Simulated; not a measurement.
**ThOs2 (MgCu2 type): zero-pressure volume and bulk modulus with RPBE + D4**

One table from this session's results is given with a row withheld; the runs are named, their logs left out.

Program: an electronic-structure code. Level of theory: DFT RPBE + D4, scalar-relativistic, plane waves, PAW. These are calculated values, not measurements.

8 further runs of the same task are left out: 1 that didn't finish, 7 set aside as unsound or not needed.

## The starting structure

The structure is cubic, space group Fd-3m (No. 227). Conventional cell: a = 7.715 Å, b = 7.715 Å, c = 7.715 Å, α = 90.00°, β = 90.00°, γ = 90.00°. Th (site symmetry -43m) has 12 Os at 3.20 Å and 4 Th at 3.34 Å as nearest neighbours. Os (site symmetry -3m) has 6 Os at 2.73 Å as nearest neighbours.

As a file:

```cif
data_structure
_symmetry_space_group_name_H-M 'P 1'
_symmetry_Int_Tables_number 1
_cell_length_a 5.4553
_cell_length_b 5.4553
_cell_length_c 5.4553
_cell_angle_alpha 60.000
_cell_angle_beta 60.000
_cell_angle_gamma 60.000
_cell_volume 114.80
loop_
_atom_site_label
_atom_site_type_symbol
_atom_site_fract_x
_atom_site_fract_y
_atom_site_fract_z
_atom_site_occupancy
Th1 Th 0.75000 0.75000 0.75000 1
Th2 Th 0.50000 0.50000 0.50000 1
Os1 Os 0.12500 0.12500 0.12500 1
Os2 Os 0.62500 0.12500 0.12500 1
Os3 Os 0.12500 0.62500 0.12500 1
Os4 Os 0.12500 0.12500 0.62500 1
```

An earlier run on this cell at PBE gave 0.65 GPa at 19.134 Å³/atom (6×6×6 mesh), a metal on this mesh.

The first run:

input.yaml reads:

```yaml
crystal:
  lattice:
    - [0.0, 3.8575004176, 3.8575004176]
    - [3.8575004176, 0.0, 3.8575004176]
    - [3.8575004176, 3.8575004176, 0.0]
  atoms:
    - { symbol: Th, position: [0.75, 0.75, 0.75] }
    - { symbol: Th, position: [0.5, 0.5, 0.5] }
    - { symbol: Os, position: [0.125, 0.125, 0.125] }
    - { symbol: Os, position: [0.625, 0.125, 0.125] }
    - { symbol: Os, position: [0.125, 0.625, 0.125] }
    - { symbol: Os, position: [0.125, 0.125, 0.625] }
basis:
  ecutwfc: 420
  ecutrho_ratio: 4
kpoints:
  mp_grid: { grid: [6, 6, 6] }
hamiltonian:
  xc: rpbe
  dispersion: d4
scf:
  occupations: { method: gaussian, width: 0.05 }
output:
  forces: true
  stress: true
  eigenvalues: true
```

Command:

```sh
$ dft run input.yaml --threads 8 --pin off --max-ram 12288MiB --backend cpu --events-out ev --progress --plain --runs-dir out
```

Steps of the session up to this table: At the given cell; Stepping to 18.422 Å³/atom; Stepping to 18.636 Å³/atom; Volume × 0.98 of the new zero; Volume × 1.02 of the new zero; Volume × 1.04 of the new zero; Volume × 1.06 of the new zero.

One table of the session follows, with a row left open; its other results are not shown here.

```
volume (Å³/atom)  energy (meV/atom)  pressure (GPa)
          18.263               5.40            4.74
          18.636               0.00            0.00
          19.009                  ?               ?
          19.381              19.49           -8.07
          19.754              42.36          -11.51
```

Q: Estimate the row for volume (Å³/atom) = 19.009 from the others.

Worked estimate for «energy (meV/atom)». A straight line through the neighbours (18.636, 0.00) and (19.381, 19.49) gives 0.00 + (19.49 − 0.00) × (19.009 − 18.636) / (19.381 − 18.636) = 9.76; a parabola fitted to 4 rows on both sides gives 5.05.

The run gave: energy (meV/atom): 5.04; pressure (GPa): -4.25. In «energy (meV/atom)» the line misses by +4.72 and the parabola by +0.01.

volume (Å³/atom), energy (meV/atom) and a bar:
```
    18.26        5.4 ####
    18.64        0.0 
    19.01        5.0 ####
    19.38       19.5 ##############
    19.75       42.4 ##############################
```

Limits of these values: Spin–orbit coupling is left out, though the cell holds Th; in elements this heavy it can shift levels and gaps by tenths of an eV.

Timing: 8 of the runs behind this (inputs of 6 atoms) took 0.94 to 1.2 s of wall time each (median 1 s), on 8 threads of Arm Neoverse V2. For example: PBE single point, 1 s. The hosts were shared, and the program was a development build.
